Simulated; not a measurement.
A run of the program is set up as follows.

File input:

```
crystal:
  lattice:
    - [3.71868808, 0.0, 0.0]
    - [0.0, 3.71868808, 0.0]
    - [0.0, 0.0, 3.71868808]
  atoms:
    - { symbol: Hg, position: [0.0, 0.0, 0.0] }
    - { symbol: S, position: [0.5, 0.5, 0.5] }
hamiltonian:
  xc: b3lyp
  pseudopotentials: { kind: paw }
kpoints:
  mp_grid: { grid: [4, 4, 4] }
scf:
  occupations: { method: fermi_dirac, width: 0.05 }
output:
  forces: true
  stress: true
  eigenvalues: true
  write_density: true
  write_potential: true
  elf: true
  volumetric_format: npy
```

Task: Estimate the pressure.

Result: -6.5 GPa.

Task: Predict the band gap on the k mesh.

Result: None (metal or under the smearing width).

Caveat: the k mesh is coarse (spacing up to 0.42 Å⁻¹), so the values aren't converged, least of all with exact exchange; the PAW data sets come from PBE, with cores solved anew for the run's functional, which leaves a small shift of forces and pressure; the thresholds are loose for stress. The run has no spin-orbit coupling, so splittings on Hg are missing.

Timing: a run of the B3LYP single point behind this (2 atoms in its input) needed 18 s on 2 threads of Arm Neoverse N1, with a peak memory of 0.7 GiB. The host was shared, so the time is rough. The program was a development build.
